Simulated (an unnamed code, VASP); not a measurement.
# Two plane-wave programs on CsI3

```
Cs I
1.0
    -3.71572    3.71572    3.71572
     3.71572   -3.71572    3.71572
     3.71572    3.71572   -3.71572
Cs I
1 3
Direct
  0.00000 0.00000 0.00000
  0.00000 0.50000 0.50000
  0.50000 0.00000 0.50000
  0.50000 0.50000 0.00000
```

Alike in both runs: functional PBE; k mesh 10 × 10 × 10; occupations gaussian, width 0.1 eV; no spin polarisation.

The unnamed code relaxed the structure, and its values are those at the end. VASP's run is a single point on that final structure, the one shown.

|  | VASP | unnamed code |
| --- | --- | --- |
| version | VASP 6.6.1 | unnamed code |
| potentials or method | VASP PAW PBE potentials, release 64 (Cs_sv, I) | scalar-relativistic, plane waves, PAW |
| plane-wave cutoff (eV) | 520 | 420 |
| valence electrons in the cell | 30 | 60 |

|  | VASP | unnamed code | unnamed code less VASP |
| --- | --- | --- | --- |
| gap on the k mesh at the Fermi level (eV) | none | none | - |
| pressure (GPa) | 0.0 | 0.0 | -0.02 |

A gap of «none» marks a metal or a gap that the smearing closes. With one functional, cell and mesh, what is left measures potentials, basis and numerics. The two sets of potentials don't hold the same shells in valence.

Spin-orbit coupling is left out, which matters for the levels of Cs, I.

Time and hardware:

|  | unnamed code | VASP |
| --- | --- | --- |
| wall time | 86 s | not given |
| run on | 1 thread | 1 core |
| processor | Intel Xeon Platinum 8259CL (Skylake/Cascade Lake) | Intel Xeon Platinum 8375C (Ice Lake) |
| launch command | `dft run input.yaml --threads 1 --pin off --max-ram 2048MiB --backend cpu --events-out ev --progress --plain --runs-dir out` | `mpirun -np 1 vasp_std > vasp.out` |

Each run was timed once on a host shared with other jobs, which can slow it. The unnamed code's time covers its whole relaxation, of 4 steps. The unnamed code was a development build. These times show the scale of the cost.
